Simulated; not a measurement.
This Ag₂O structure is the end of a relaxation. The cell was found from a structure generator's guess, not taken from experiment.

Computed with DFT PBE, scalar-relativistic, plane waves, PAW. Cutoff 420 eV, Γ-centred mesh, Gaussian smearing, no spin polarisation.

```yaml
crystal:
  lattice:
    - [4.23174, 0.00000, 0.00000]
    - [0.00000, 4.38876, 0.00000]
    - [-0.70256, 0.00000, 5.30495]
  atoms:
    - { symbol: Ag, position: [0.08441, 0.25000, 0.76232] }
    - { symbol: Ag, position: [0.91559, 0.75000, 0.23768] }
    - { symbol: Ag, position: [0.56821, 0.75000, 0.69242] }
    - { symbol: Ag, position: [0.43179, 0.25000, 0.30758] }
    - { symbol: O, position: [0.08632, 0.75000, 0.78088] }
    - { symbol: O, position: [0.91368, 0.25000, 0.21912] }
```

Energies over the elements count from the elements' standard structures at the same level (O₂ as a molecule), with no fitted energy shifts.

(1) Find its symmetry and describe it.

(2) What is its formation energy per atom?

(3) Is it a metal?

Answers

(1) P2_1/m (No. 11). Conventional cell: a = 4.232 Å, b = 4.389 Å, c = 5.351 Å, β = 97.5°. Ag on its first site is surrounded by 2 O at 2.20 Å, 1 O at 2.64 Å, 1 O at 2.90 Å and 6 Ag at 3.00–3.09 Å; Ag on its second site has 2 O at 2.15–2.18 Å and 8 Ag at 3.00–3.09 Å; around O lie 4 Ag at 2.15–2.20 Å.

(2) 0.00 eV/atom. The formation energy is too near zero to say whether this cell lies below the elements.

(3) Yes, bands cross the Fermi level on the 10×8×8 mesh.

The last run used a 10×8×8 mesh (in the run's order of axes) for its 6-atom cell and Gaussian smearing of 0.10 eV. The end has P-1 (No. 2) at a tolerance of 0.01 Å; the cell shown is made exact in the group found at 0.05 Å. For metals, differences of a few meV/atom aren't resolved. The zero gap may come from the functional, which often closes small gaps. This cell was reached by moving the atoms of another relaxed cell at random and relaxing again, last within the group found; it had no such test of its own.

Wall time of the runs with 6 atoms in the input, where recorded: PBE single point (3 runs), 5.9 to 26 s each; PBE cell relaxation (2 runs), 74 s to 3.8 min each. They ran on one thread of Intel Xeon 6975P-C (Granite Rapids). Launch command: `dft run input.yaml --threads 1 --pin off --max-ram 2048MiB --backend cpu --events-out ev --progress --plain --runs-dir out`. This isn't a like-for-like benchmark. The hosts were shared with other jobs. The program was a development build.
